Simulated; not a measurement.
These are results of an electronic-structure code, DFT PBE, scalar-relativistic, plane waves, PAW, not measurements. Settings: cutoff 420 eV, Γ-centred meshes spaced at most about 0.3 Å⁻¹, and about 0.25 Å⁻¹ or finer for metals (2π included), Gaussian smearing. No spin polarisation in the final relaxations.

All energies are static (0 K, no zero-point motion).

Two relaxed structures of ReBPt:

1.

```yaml
crystal:
  lattice:
    - [3.15765, 0.00000, 0.00000]
    - [0.00000, 1.48279, 4.04539]
    - [0.00000, -1.48279, 4.04539]
  atoms:
    - { symbol: Re, position: [0.50000, 0.00434, 0.00434] }
    - { symbol: B, position: [0.50000, 0.70412, 0.70412] }
    - { symbol: Pt, position: [0.00000, 0.28980, 0.28980] }
```

2.

```yaml
crystal:
  lattice:
    - [2.98842, 0.00000, 0.00000]
    - [0.00000, 2.98842, 0.00000]
    - [0.00000, 0.00000, 8.76604]
  atoms:
    - { symbol: Re, position: [0.00000, 0.50000, 0.41828] }
    - { symbol: Re, position: [0.50000, 0.00000, 0.58172] }
    - { symbol: B, position: [0.00000, 0.00000, 0.00000] }
    - { symbol: B, position: [0.50000, 0.50000, 0.00000] }
    - { symbol: Pt, position: [0.00000, 0.50000, 0.82489] }
    - { symbol: Pt, position: [0.50000, 0.00000, 0.17511] }
```

Task: Which would you expect to be lower, and how large is the difference?

Result: Cell 2 is lower, by 75 meV/atom. Cell 1 has space group Amm2 (No. 38), 12.6 Å³/atom and no gap on its mesh; cell 2 has space group P4/nmm (No. 129), 13.0 Å³/atom and no gap. Counting B atoms around Pt and Re (those within 1.25 times the shortest such distance or 1.15 times the sum of covalent radii; a plus sign parts nearer from farther groups; the shortest distance is added where it is long for a bond), cell 1 has Re 2+1, Pt 4 and cell 2 has Re 4 from 4.0 Å, Pt 4. The lower one is the more open, so pressure narrows the difference. Even the lower one lies +0.11 eV/atom against the reference forms of the elements (uncorrected), so neither is stable at this level. In cell 1, Re is surrounded by 2 B at 2.19 Å, 1 B at 2.43 Å, 6 Pt at 2.78–2.80 Å, 2 Re at 2.97 Å and 2 Re at 3.16 Å; B is surrounded by 2 Re at 2.19 Å, 4 Pt at 2.27 Å and 1 Re at 2.43 Å; around Pt lie 4 B at 2.27 Å, 6 Re at 2.78–2.80 Å and 2 Pt at 2.97 Å. In cell 2, around Re lie 4 Re at 2.55 Å, 4 Re at 2.99 Å and 4 Pt at 3.00 Å; around B lie 4 B at 2.11 Å and 4 Pt at 2.14 Å; Pt has 4 B at 2.14 Å, 4 Pt at 2.99 Å and 4 Re at 3.00 Å. Both come from invented guesses. A third cell relaxed alike, in P4/nmm, lies 110 meV/atom below the lower of the two.

These runs have no spin–orbit coupling, which can matter for Pt and Re. Cells relaxed within their symmetry can be saddle points.

Time and hardware: 3 of the runs behind this (PBE cell relaxation; inputs of 3 to 6 atoms) took 2.1 to 5.6 min of wall time each, on one thread of Arm Neoverse V1. Launch command: `dft run input.yaml --threads 1 --pin off --max-ram 2560MiB --backend cpu --events-out ev --progress --plain --runs-dir out`. The hosts were shared, and the program was a development build.
